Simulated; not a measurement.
A crystal relaxed with r2SCAN has space group R-3m:H (No. 166) and a = 3.982 Å, c = 19.273 Å.

| atom | site | x | y | z |
| --- | --- | --- | --- | --- |
| Cl | 3a | 0.0000 | 0.0000 | 0.0000 |
| I | 3b | 0.6667 | 0.3333 | 0.8333 |
| Xx | 6c | 0.3333 | 0.6667 | 0.9269 |

With r2SCAN the gap is 4.06 eV and direct, at Γ. The HSE06 gap is direct at Γ: 4.39 eV. PBE gives a direct gap of 3.40 eV at Γ. Meshes: r2SCAN 8×8×8, HSE06 6×6×6, PBE 8×8×8.

Task: Which element is Xx?
A. H
B. Cu
C. Ag
D. Li

Result: D. Xx is Li: an ordered 4-atom cell of Li2ICl on the rocksalt lattice (R-3m). Cl is surrounded by 6 Li at 2.70 Å; I is surrounded by 6 Li at 2.92 Å; Li is surrounded by 3 Cl at 2.70 Å and 3 I at 2.92 Å.

The cell comes from a prototype generator: it can be a known phase or a hypothetical one. Spin polarisation is off.

No spin-orbit coupling is included; it can move band edges with weight on the heavy atoms by tenths of an eV.

Time and hardware: 6 timed runs behind this (inputs of 4 atoms) took 15 s to 11 min of wall time each (median 69 s), on 2 threads (processor not recorded). The program was a development build.
